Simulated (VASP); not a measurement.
# VN in VASP: work function with PBE

Aim: the work function of VN with PBE.

Program: VASP 6.6.1. These are calculated values, not measurements. Logs are shortened: lines on timing, memory, paths and dates and some standing lists are left out, and cuts for length are marked.

### Step 1. Starting point

The cell holds a slab with vacuum, 8 atoms: a = 2.912 Å, b = 2.912 Å, c = 30.003 Å, α = 90.00°, β = 90.00°, γ = 90.00°.

The cell was built by a generator and needn't be a form met in nature.

### Step 2. Work function, PBE

INCAR

```
SYSTEM = VN
PREC = Accurate ; ENCUT = 520
EDIFF = 1E-6 ; ISMEAR = 1
SIGMA = 0.1 ; LREAL = .FALSE.
LASPH = .TRUE. ; NELM = 100
ALGO = Normal ; ISIF = 2
LWAVE = .FALSE. ; LCHARG = .TRUE.
LDIPOL = .TRUE. ; IDIPOL = 3
DIPOL = 0.5 0.5 0.500 ; GGA = PE
LVHAR = .TRUE. ; LVACPOTAV = .TRUE.
KPAR = 2
```

KPOINTS

```
regular mesh
0
G
  11 11 1
  0 0 0
```

POSCAR

```
VN                                      
1.0
    2.9124880100      0.0000000000      0.0000000000
    0.0000000000      2.9124880100      0.0000000000
    0.0000000000      0.0000000000     30.0033842800
  V               N             
     4     4
Selective dynamics
Direct
     0.0000000000000000    0.0000000000000000    0.3970396100000002   F   F   F
     0.5000000000000000    0.5000000000000000    0.4629534801162215   T   T   T
     0.0000000000000000    0.0000000000000000    0.5349967931945147   T   T   T
     0.5000000000000000    0.5000000000000000    0.5971860359943457   T   T   T
     0.5000000000000000    0.5000000000000000    0.3970396100000002   F   F   F
     0.0000000000000000    0.0000000000000000    0.4629359589810218   T   T   T
     0.5000000000000000    0.5000000000000000    0.5334556295213650   T   T   T
     0.0000000000000000    0.0000000000000000    0.6056170094444197   T   T   T
```

Potentials or basis: VASP PAW PBE potentials, release 64 (V_sv, N).

The run is started by

```
$ cat potpaw_PBE.64/V_sv/POTCAR potpaw_PBE.64/N/POTCAR > POTCAR
$ mpirun -np 2 vasp_std > vasp.out
```

OUTCAR:

```text
SYSTEM = VN
   PREC = Accurate
   ENCUT = 520
   EDIFF = 1E-6
   ISMEAR = 1
   LREAL = .FALSE.
   LASPH = .TRUE.
   NELM = 100
   ISIF = 2
   GGA = PE

 ion  position               nearest neighbor table
   1  0.000  0.000  0.397-   6 1.98   5 2.06   5 2.06   5 2.06   5 2.06   2 2.86   2 2.86   2 2.86
                             2 2.86
   2  0.500  0.500  0.463-   5 1.98   6 2.06   6 2.06   6 2.06   6 2.06   7 2.12   1 2.86   1 2.86
                             1 2.86   1 2.86
   3  0.000  0.000  0.535-   7 2.06   7 2.06   7 2.06   7 2.06   8 2.12   6 2.16   4 2.78   4 2.78
                             4 2.78   4 2.78
   4  0.500  0.500  0.597-   7 1.91   8 2.07   8 2.07   8 2.07   8 2.07   3 2.78   3 2.78   3 2.78
                             3 2.78
   5  0.500  0.500  0.397-   2 1.98   1 2.06   1 2.06   1 2.06   1 2.06
   6  0.000  0.000  0.463-   1 1.98   2 2.06   2 2.06   2 2.06   2 2.06   3 2.16
   7  0.500  0.500  0.533-   4 1.91   3 2.06   3 2.06   3 2.06   3 2.06   2 2.12
   8  0.000  0.000  0.606-   4 2.07   4 2.07   4 2.07   4 2.07   3 2.12

  LATTYP: Found a simple tetragonal cell.
 ALAT       =     2.9124880100
 C/A-ratio  =    10.3016335782

  Lattice vectors:

 A1 = (   2.9124880100,   0.0000000000,   0.0000000000)
 A2 = (   0.0000000000,   2.9124880100,   0.0000000000)
 A3 = (   0.0000000000,   0.0000000000,  30.0033842800)

Analysis of symmetry for initial positions (statically):
=====================================================================
 Subroutine PRICEL returns:
 Original cell was already a primitive cell.

 Routine SETGRP: Setting up the symmetry group for a
 simple tetragonal supercell.

 Subroutine GETGRP returns: Found  8 space group operations
 (whereof  8 operations were pure point group operations)
 out of a pool of 16 trial point group operations.

The static configuration has the point symmetry C_4v.

Analysis of symmetry for dynamics (positions and initial velocities):
=====================================================================
 Subroutine PRICEL returns:
 Original cell was already a primitive cell.

 Routine SETGRP: Setting up the symmetry group for a
 simple tetragonal supercell.

 Subroutine GETGRP returns: Found  8 space group operations
 (whereof  8 operations were pure point group operations)
 out of a pool of 16 trial point group operations.

The dynamic configuration has the point symmetry C_4v.

Analysis of constrained symmetry for selective dynamics:
[... 131 lines left out ...]
   NUPDOWN=      -1.0000    fix difference up-down
   EMIN   =  10.00;   EMAX   =-10.00  energy-range for DOS
   EFERMI =   0.00;   METHOD = LEGACY
   ISMEAR =     1;   SIGMA  =   0.10  broadening in eV -4-tet -1-fermi 0-gaus
   EFERMI_NEDOS =   21; number of points for ismear=-14 and -15
   IALGO  =     38    algorithm
   IMIX   =      4    mixing-type and parameters
     AMIX     =   0.40;   BMIX     =  1.00
     AMIX_MAG =   1.60;   BMIX_MAG =  1.00
  volume/ion in A,a.u.               =      31.81       214.69
  Fermi-wavevector in a.u.,A,eV,Ry     =   1.074697  2.030883 15.714379  1.154974
  Thomas-Fermi vector in A             =   2.210533
   LORBIT       =      0    0 simple, 1 ext, 2 COOP (PROOUT), +10 PAW based schemes
   GGA     = PE    functional components
   LHFCALC =     F    Hartree Fock is set to
   AEXX    =    0.0000 exact exchange contribution
   IVDW    =     0    specifies the selected vdW correction
   LEPSILON=     F    determine dielectric tensor
   LRPA    =     F    only Hartree local field effects (RPA)
 non-spin polarized calculation
 Methfessel and Paxton  Order N= 1 SIGMA  =   0.10
  energy-cutoff  :      520.00
  volume of cell :      254.51
 maximum number of plane-waves:      6914
 NGX is ok and might be reduce to    24
   NGX = 11   NGY = 11   NGZ =111

 dipolmoment           0.000000      0.000000     -0.129577 electrons x Angstroem

 number of electron      72.0000014 magnetization

 dipolmoment           0.000000      0.000000      0.019449 electrons x Angstroem

 Free energy of the ion-electron system (eV)
  ---------------------------------------------------
  ext. energy  EPLUGINS =         0.00000000
  ---------------------------------------------------
  free energy    TOTEN  =       -76.23373603 eV

  energy without entropy =      -76.23167521  energy(sigma->0) =      -76.23304909

 E-fermi :   0.6348     XC(G=0):  -4.4049

 val. band max:        0.6241997823   @ k =   0.2727   0.1818   0.0000
 cond. band min:       0.6377325602   @ k =   0.1818   0.0000   0.0000
 fundamental gap:      0.0135327778
 Fermi energy:         0.6348117029

 k-point     1 :       0.0000    0.0000    0.0000
  band No.  band energies     occupation
      1     -64.6632      2.00000
      2     -64.6288      2.00000
      3     -64.5855      2.00000
      4     -64.5317      2.00000
      5     -38.6352      2.00000
      6     -38.5374      2.00000
[... 955 lines left out ...]
     42       1.9503     -0.00000
     43       1.9739     -0.00000

------------------------ aborting loop because EDIFF is reached ----------------------------------------

  FORCE on cell =-STRESS in cart. coord.  units (eV):
  Direction    XX          YY          ZZ          XY          YZ          ZX
  --------------------------------------------------------------------------------------
  -------------------------------------------------------------------------------------
  Total       -6.1904026     -6.1904026     -0.1105714      0.0000000      0.0000000      0.0000000
  in kB      -38.9700482    -38.9700482     -0.6960731      0.0000000      0.0000000      0.0000000
  external PRESSURE =     -26.2120565 kB  Pullay stress =       0.0000000 kB

 VOLUME and BASIS-vectors are now :
 -----------------------------------------------------------------------------
  energy-cutoff  :      520.00
  volume of cell :      254.51
      direct lattice vectors                 reciprocal lattice vectors
     2.912488010  0.000000000  0.000000000     0.343349053  0.000000000  0.000000000
     0.000000000  2.912488010  0.000000000     0.000000000  0.343349053  0.000000000
     0.000000000  0.000000000 30.003384280     0.000000000  0.000000000  0.033329573

 POSITION                                       TOTAL-FORCE (eV/Angst)
 -----------------------------------------------------------------------------------
      0.00000      0.00000     11.91253         0.000000      0.000000      1.830869
      1.45624      1.45624     13.89017         0.000000     -0.000000     -0.009870
      0.00000      0.00000     16.05171         0.000000      0.000000      0.003521
      1.45624      1.45624     17.91760        -0.000000      0.000000     -0.007172
      1.45624      1.45624     11.91253         0.000000      0.000000     -1.820302
      0.00000      0.00000     13.88965         0.000000      0.000000     -0.003033
      1.45624      1.45624     16.00547         0.000000      0.000000      0.003201
      0.00000      0.00000     18.17056         0.000000      0.000000      0.002787
 -----------------------------------------------------------------------------------
    total drift:                                0.000000     -0.000000     -0.000256

  FREE ENERGIE OF THE ION-ELECTRON SYSTEM (eV)
  ---------------------------------------------------
  free  energy   TOTEN  =       -76.2337360344 eV

  energy  without entropy=      -76.2316752088  energy(sigma->0) =      -76.23304909

 vacuum level on the upper side and lower side of the slab         4.471         4.056
```

OSZICAR:

```text
N       E                     dE             d eps       ncg     rms          rms(c)
DAV:   1     0.926727307373E+03    0.92673E+03   -0.43526E+04  2366   0.153E+03
DAV:   2     0.878365879435E+01   -0.91794E+03   -0.90109E+03  2012   0.481E+02
DAV:   3    -0.946517592170E+02   -0.10344E+03   -0.10236E+03  2514   0.146E+02
[... 25 lines left out ...]
DAV:  29    -0.762336867803E+02   -0.69446E-04   -0.37736E-05  2380   0.341E-02    0.119E-02
DAV:  30    -0.762337064634E+02   -0.19683E-04   -0.63435E-06  1695   0.151E-02    0.749E-03
DAV:  31    -0.762337196539E+02   -0.13191E-04   -0.22707E-06  1484   0.851E-03    0.412E-03
DAV:  32    -0.762337353058E+02   -0.15652E-04   -0.17276E-06  1239   0.550E-03    0.224E-03
DAV:  33    -0.762337360344E+02   -0.72859E-06   -0.26971E-07  1044   0.301E-03
   1 F= -.76233736E+02 E0= -.76233049E+02  d E =-.206083E-02
```

stdout:

```text
POSCAR found type information on POSCAR V N
 POSCAR found :  2 types and       8 ions
 scaLAPACK will be used
 LDA part: xc-table for (Slater+PW92), standard interpolation
 POSCAR, INCAR and KPOINTS ok, starting setup
 FFT: planning ... GRIDC
 FFT: planning ... GRID_SOFT
 FFT: planning ... GRID
 WAVECAR not read
 entering main loop
 -----------------------------------------------------------------------------
|                                                                             |
|           W    W    AA    RRRRR   N    N  II  N    N   GGGG   !!!           |
|           W    W   A  A   R    R  NN   N  II  NN   N  G    G  !!!           |
|           W    W  A    A  R    R  N N  N  II  N N  N  G       !!!           |
|           W WW W  AAAAAA  RRRRR   N  N N  II  N  N N  G  GGG   !            |
|           WW  WW  A    A  R   R   N   NN  II  N   NN  G    G                |
|           W    W  A    A  R    R  N    N  II  N    N   GGGG   !!!           |
|                                                                             |
|     Did not find any points to average over, which means that no vacuum     |
|     field-free region was found. Please increase the size of  your cell     |
|     in the dimension of the dipole correction to obtain accurate            |
|     workfunction values.                                                    |
|                                                                             |
 -----------------------------------------------------------------------------
```

It took 2.9 min on 2 MPI ranks of Intel Xeon 6975P-C (Granite Rapids), shared host; peak memory 0.45 GiB.

What came out:

| Quantity | Value |
| --- | --- |
| Free energy | -76.2337 eV |
| Largest force | 1.831 eV/Å |
| Band gap on the k mesh | none (metal or under the smearing width) |
| Work function of the upper face | 3.84 eV |
| Work function of the lower face | 3.42 eV |

Forces on the atoms (eV/Å):
```
V    0.000  0.000  1.831
V    0.000  0.000 -0.010
V    0.000  0.000  0.004
V    0.000  0.000 -0.007
N    0.000  0.000 -1.820
N    0.000  0.000 -0.003
N    0.000  0.000  0.003
N    0.000  0.000  0.003
```

Caveat: the run has no spin polarisation. With open d or f shells a metallic result of PBE can be an artefact of self-interaction; +U or a hybrid may open a gap.
